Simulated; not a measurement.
Computed with DFT PBE, scalar-relativistic, plane waves, PAW. All cells share a 420 eV cutoff and Γ-centred k meshes spaced at most about 0.3 Å⁻¹ (about 0.25 or finer for metals, 2π included). No spin polarisation.

Each guess is relaxed in cell and atoms at zero pressure, on a coarse mesh first where it starts far from rest and then on a converged one. The steps can't lower the symmetry of the start, but it can rise. Energies are static (0 K, no zero-point motion).

Two unrelaxed guesses for Hf2SiOF2:

Guess 1.

```xyz
6
Lattice="3.7432 0.0000 0.0000 -1.8716 3.2417 0.0000 0.0000 0.0000 6.2331" Properties=species:S:1:pos:R:3 pbc="T T T"
Hf    0.0000    2.1611    1.6460
Hf    1.8716    1.0806    4.5871
Si    0.0000    0.0000    3.1166
O     0.0000    0.0000    0.0000
F     0.0000    2.1611    4.1646
F     1.8716    1.0806    2.0685
```

Guess 2.

```xyz
6
Lattice="3.8661 0.0000 0.0000 0.0000 3.8661 0.0000 0.0000 0.0000 5.3452" Properties=species:S:1:pos:R:3 pbc="T T T"
Hf    0.0000    1.9330    2.6726
Hf    1.9330    0.0000    2.6726
Si    0.0000    0.0000    0.0000
O     0.0000    0.0000    2.6726
F     1.9330    1.9330    4.1441
F     1.9330    1.9330    1.2011
```

Problem. Do they relax into the same structure? If not, which is lower?

Solution. No. Guess 1 ends lower, by 0.45 eV/atom. Guess 1: P-3m1 at 12.6 Å³/atom → P-3m1 at 13.0 Å³/atom; Guess 2: P4/mmm at 13.3 Å³/atom → P4/mmm at 14.2 Å³/atom. The shortest distance is 2.19 Å (Hf–F) in the end of guess 1 and 2.13 Å (F–F) in the end of guess 2. End of guess 1. Conventional cell: a = 3.746 Å, c = 6.435 Å. Around Hf lie 3 F at 2.19 Å, 1 F at 2.50 Å, 3 O at 2.59 Å and 3 Si at 2.80 Å; around Si lie 6 Hf at 2.80 Å, 6 F at 3.05 Å and 2 O at 3.22 Å; O has 6 F at 2.41 Å, 6 Hf at 2.59 Å and 2 Si at 3.22 Å; F is surrounded by 3 Hf at 2.19 Å, 3 O at 2.41 Å, 1 Hf at 2.50 Å, 3 F at 3.04 Å and 3 Si at 3.05 Å. End of guess 2. Conventional cell: a = 4.333 Å, c = 4.531 Å. Around Hf lie 2 O at 2.17 Å, 4 F at 2.41 Å, 4 Hf at 3.06 Å and 4 Si at 3.13 Å; Si is surrounded by 2 O at 2.27 Å and 8 Hf at 3.13 Å; O has 4 Hf at 2.17 Å and 2 Si at 2.27 Å; F has 1 F at 2.13 Å, 1 F at 2.40 Å and 4 Hf at 2.41 Å.

Ends held by symmetry can be saddle points. Neither end is the lowest form computed: that has space group P4mm (No. 99) and lies 196 meV/atom below the better end. These runs have no spin–orbit coupling, which can matter for Hf. Some types were kept out of the candidates beforehand, so the set may lack a known form.
